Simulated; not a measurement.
TePd:

```xyz
2
Lattice="0.0000 3.3106 3.3106 3.3106 0.0000 3.3106 3.3106 3.3106 0.0000" Properties=species:S:1:pos:R:3 pbc="T T T"
Pd    0.0000    0.0000    0.0000
Te    1.6553    1.6553    1.6553
```

Measurements of this composition are mostly on another form, of space group No. 194.

```yaml
Program: an electronic-structure code
Task: relaxation of cell and atoms
Functional: PBEsol
Potentials_or_basis: built-in PAW
Cutoff: "420 eV (not typed: the program's choice for these potentials)"
k_mesh: 7 × 7 × 7
Occupations: fermi-dirac, width 0.05 eV
Spin: no spin polarisation
```

At the start: volume 36.28 Å³/atom.

Where does the relaxation end?

It ends after 6 steps and the volume is 26.31 Å³/atom (-27.5 %); space group F-43m (No. 216, to 0.05 Å).

Step by step:
```tsv
step	energy change (eV)	largest force (eV/Å)	volume (Å³)
1	0.0000	0.0000	72.57
2	-0.6553	0.0000	62.46
3	-0.9787	0.0000	53.34
4	-0.9808	0.0000	52.31
5	-0.9812	0.0000	52.62
6	-0.9782	0.0000	52.62
```

Final structure:
```
Pd Te
1.0
     0.00000    2.97417    2.97417
     2.97417    0.00000    2.97417
     2.97417    2.97417    0.00000
Pd Te
1 1
Cartesian
  0.0000 0.0000 0.0000
  1.4871 1.4871 1.4871
```

Caveat: the volume moved by over 15 %; the plane-wave basis is chosen anew once the cell has moved, so the energies of steps on either side of that aren't comparable; the PAW data sets come from PBE, with cores solved anew for the run's functional, which leaves a small shift of forces and pressure.

The PBEsol cell relaxation behind this (2 atoms in its input) needed 13 s (wall time) on 2 threads of Arm Neoverse V1, with a peak memory of 0.36 GiB. The command was `dft run input.yaml --threads 2 --pin off --max-ram 5632MiB --backend cpu --events-out ev --progress --plain --runs-dir out`. The host was shared, and the program was a development build.
